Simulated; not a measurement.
Base run

Input (lattice in Å, positions in fractions of it; a bare `kind: paw` takes the build's default datasets)
```yaml
crystal:
  lattice:
    - [3.111315, -0.020444, -0.031688]
    - [-1.573363, 2.667537, 0.032552]
    - [-0.052813, 0.032156, 4.954109]
  atoms:
    - { symbol: Mo, position: [0.777659, 0.224154, 0.927184], spin: 3.0 }
    - { symbol: O, position: [1.101764, 0.876151, 1.183946] }
    - { symbol: F, position: [1.432645, 0.520266, 1.682297] }
kpoints:
  mp_grid: { grid: [3, 3, 2] }
hamiltonian:
  xc: pbe
  pseudopotentials: { kind: paw }
  hubbard: { sites: [{ species: Mo, l: d, u_eff: 3.0 }] }
scf:
  occupations: { method: fermi_dirac, width: 0.15 }
output:
  forces: true
  stress: true
  eigenvalues: true
magnetization:
  spin_polarized: true
```

These are results of PBE+U, plane waves, PAW datasets (generated soft set 1), not measurements.

The cutoff used is 420 eV.

The stress includes the program's correction for the finite plane-wave basis.

The base run takes the build's default projectors for U.

It gives a pressure of 1.12 GPa and an rms force of 3.437 eV/Å, with a gap of 1.97 eV on the mesh.

Task: What changes with orthogonalised all-electron atomic projectors for U?

Result: The pressure goes up by 0.03 GPa, the forces move by 5.7 meV/Å (rms), the gap is unchanged to within 0.01 eV.

Task: What changes with atomic projectors for U?

Result: The pressure rises by 1.11 GPa, the forces move by 122.8 meV/Å (rms), the gap drops by 0.38 eV.

The k-mesh is coarse, so these values belong to this mesh and can lie far from the converged ones. A gap read on the mesh is an upper bound of this method's gap, since the mesh can miss a band edge. The cell is a model and need not be the structure known for this compound. Spin–orbit coupling is left out; with heavy elements it can shift the gap and split levels by tenths of an eV. With open shells the self-consistent state may not be the lowest one. Semilocal functionals give gaps that mostly lie well below measured ones.
